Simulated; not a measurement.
Level of theory: DFT PBE, scalar-relativistic, plane waves, PAW. All cells share a 420 eV cutoff and Γ-centred k meshes spaced at most about 0.3 Å⁻¹ (about 0.25 or finer for metals, 2π included). No spin polarisation.

All energies are static (0 K, no zero-point motion).

Two forms of SrGaI3 were relaxed alike.

A.

```
CELL_PARAMETERS angstrom
5.89448 0.00000 0.00000
0.00000 5.89448 0.00000
0.00000 0.00000 5.89448
ATOMIC_POSITIONS crystal
Sr 0.50000 0.50000 0.50000
Ga 0.00000 0.00000 0.00000
I 0.50000 0.00000 0.00000
I 0.00000 0.50000 0.00000
I 0.00000 0.00000 0.50000
```

B.

```
CELL_PARAMETERS angstrom
9.46207 0.00000 0.00000
-4.73104 8.19440 0.00000
0.00000 0.00000 5.09333
ATOMIC_POSITIONS crystal
Sr 0.33333 0.66667 0.75000
Sr 0.66667 0.33333 0.25000
Ga 0.00000 0.00000 0.00000
Ga 0.00000 0.00000 0.50000
I 0.80716 0.61432 0.75000
I 0.38568 0.19284 0.75000
I 0.80716 0.19284 0.75000
I 0.19284 0.38568 0.25000
I 0.61432 0.80716 0.25000
I 0.19284 0.80716 0.25000
```

Question: Which is lower in energy, and by how much?

Answer: B is lower, by 223 meV/atom. A has the cubic perovskite type, space group Pm-3m (No. 221), 41.0 Å³/atom and no gap on its mesh; B has space group P6_3/mmc (No. 194), 39.5 Å³/atom and no gap. Counting I atoms around Ga and Sr (those within 1.25 times the shortest such distance or 1.15 times the sum of covalent radii; the shortest distance is added where it is long for a bond), A has Sr 12 from 4.2 Å, Ga 6 and B has Sr 6, Ga 6 from 3.4 Å. The denser one is the lower, and pressure would at first widen the difference. In A, Sr is surrounded by 12 I at 4.17 Å; around Ga lie 6 I at 2.95 Å; I is surrounded by 2 Ga at 2.95 Å, 4 Sr at 4.17 Å and 8 I at 4.17 Å. In B, Sr has 6 I at 3.43 Å; Ga is surrounded by 2 Ga at 2.55 Å and 6 I at 3.41 Å; around I lie 2 Ga at 3.41 Å, 2 Sr at 3.43 Å and 6 I at 3.99–4.06 Å. Both come from invented guesses.

Spin–orbit coupling, which can matter for I, is left out. A magnetic state wasn't ruled out in cells without spin, among them Pm-3m, P6_3/mmc. Cells relaxed within their symmetry can be saddle points.
